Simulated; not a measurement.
Method: DFT PBE, scalar-relativistic, plane waves, PAW. All cells share a 420 eV cutoff and Γ-centred k meshes spaced at most about 0.3 Å⁻¹ (about 0.25 or finer for metals, 2π included). Collinear spin in cells that started with moments and kept them past the coarse steps, no spin elsewhere.

Temperature and zero-point effects are left out.

Compare these two cells of Zn4SiN, each relaxed at this level.

A. (site moments N 1.1 μB) Space group F-43m (No. 216), cubic, a = 7.069 Å. Around Zn lie 6 Zn at 2.50 Å, 3 N at 2.93 Å and 3 Si at 2.93 Å; Si has 12 Zn at 2.93 Å and 4 N at 3.06 Å; around N lie 12 Zn at 2.93 Å and 4 Si at 3.06 Å (long contacts).

B. (no spin) Space group P6/mmm (No. 191), hexagonal, a = 4.399 Å, c = 5.180 Å. Zn is surrounded by 5 Zn at 2.54–2.63 Å, 3 N at 2.84 Å and 3 Si at 2.86 Å; Si is surrounded by 2 N at 2.59 Å and 12 Zn at 2.86 Å; N is surrounded by 2 Si at 2.59 Å and 12 Zn at 2.84 Å (long contacts).

**Question.** Which form is favoured at zero pressure, and by what margin per atom?

**Answer.** B is lower, by 51 meV/atom. A has space group F-43m (No. 216), 14.7 Å³/atom and no gap on its mesh; B has space group P6/mmm (No. 191), 14.5 Å³/atom and no gap. Counting Si or Zn atoms around N (for each partner element, those within 1.25 times its shortest distance or 1.15 times the sum of covalent radii, where it is the nearest in units of that sum or under 1.3; the shortest distance is added where it is long for a bond), A has N 12 from 2.9 Å and B has N 2 from 2.6 Å. Their magnetic states differ too. Even the lower one lies +0.85 eV/atom against the reference forms of the elements (uncorrected), so neither is stable at this level. Both come from invented guesses. A third cell relaxed alike, in P4/mmm, lies 0.47 eV/atom below the lower of the two.

The magnetic state reached may not be the lowest. Cells relaxed within their symmetry can be saddle points. Some structure types and database cells were kept out of the candidates from the start, so a known form may be missing.

Cost: 3 of the runs behind this (PBE cell relaxation; inputs of 6 atoms) needed 70 to 89 s of wall time each, on one thread of Intel Xeon 6975P-C (Granite Rapids). Launch command: `dft run input.yaml --threads 1 --pin off --max-ram 2560MiB --backend cpu --events-out ev --progress --plain --runs-dir out`. The hosts were shared with other jobs. The program was a development build.
